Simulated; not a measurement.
Theory: DFT PBE, scalar-relativistic, plane waves, PAW, and for the lanthanide a 4f-in-core norm-conserving potential. Cutoff 690 eV, Γ-centred meshes of about 0.25 Å⁻¹ or finer for metals and 0.3 Å⁻¹ for insulators (2π included), Gaussian smearing. No spin polarisation.

All energies are static (0 K, no zero-point motion).

Compare these two cells of Tb5O, each relaxed at this level.

A.

Space group Cmmm (No. 65). a = 6.156 Å, b = 15.971 Å, c = 3.367 Å, α = 90.00°, β = 90.00°, γ = 90.00°
```tsv
atom	site	symmetry	x	y	z
Tb	4j	m2m	0.5000	0.3971	0.5000
Tb	4i	m2m	0.0000	0.3026	0.0000
Tb	2c	mmm	0.5000	0.0000	0.5000
O	2a	mmm	0.0000	0.0000	0.0000
```

B.

Space group P-6 (No. 174). a = 6.400 Å, b = 6.400 Å, c = 5.163 Å, α = 90.00°, β = 90.00°, γ = 120.00°
```json
{"atom": "Tb", "site": "3j", "symmetry": "m..", "x": "0.0181", "y": "0.3482", "z": "0.0000"}
{"atom": "Tb", "site": "1b", "symmetry": "-6..", "x": "0.0000", "y": "0.0000", "z": "0.5000"}
{"atom": "Tb", "site": "1f", "symmetry": "-6..", "x": "0.6667", "y": "0.3333", "z": "0.5000"}
{"atom": "O", "site": "1e", "symmetry": "-6..", "x": "0.6667", "y": "0.3333", "z": "0.0000"}
```

**Question.** Which is lower in energy, and by how much?

**Answer.** A is lower, by 40 meV/atom. A has space group Cmmm (No. 65), 27.6 Å³/atom and no gap on its mesh; B has space group P-6 (No. 174), 30.5 Å³/atom and no gap. Counting Tb atoms around O (those within 1.25 times the shortest such distance or 1.15 times the sum of covalent radii; a plus sign parts nearer from farther groups), A has O 4 and B has O 3+2. The denser one is the lower, and pressure would at first widen the difference. In A, around Tb on a site of symmetry m2m lie 2 O at 2.35 Å, 7 Tb at 3.29–3.61 Å and 4 Tb at 3.82 Å; Tb on a second site of symmetry m2m is surrounded by 8 Tb at 3.37–3.61 Å and 4 Tb at 3.82 Å; O has 4 Tb at 2.35 Å, 2 O at 3.37 Å and 4 Tb at 3.51 Å; 1 more site not described. In B, Tb on a site of symmetry m has 1 O at 2.20 Å, 6 Tb at 3.37–3.51 Å and 4 Tb at 3.76–3.82 Å; Tb on a site of symmetry -6 is surrounded by 6 Tb at 3.37 Å and 3 Tb at 3.70 Å; O is surrounded by 3 Tb at 2.20 Å and 2 Tb at 2.58 Å; 1 more site not described. Both come from trial cells of a structure search, whose lowest cell (Cc, 28.3 Å³/atom) lies 255 meV/atom below the lower of the two.

With atoms moved at random, A (by 255 meV/atom) fell into a lower structure. B had no clear such test and can be a saddle point. Some types were kept out of the candidates beforehand, so the set may lack a known form.

The lanthanide is trivalent by construction, without f bands, f moments or other valences.

Wall time of the runs, where recorded: PBE cell relaxation (3 runs, 6 to 12 atoms), 3.1 to 6 min each on 1 to 4 threads; PBE phonon run, 14 min on 3 threads. They ran on Intel Xeon Platinum 8375C (Ice Lake). Launch command of the longest: `dft run input.yaml --threads 3 --pin off --max-ram 8448MiB --backend cpu --events-out ev --progress --plain --runs-dir out`. The times give a sense of scale, and aren't a controlled comparison. The hosts were shared, and the program was a development build.
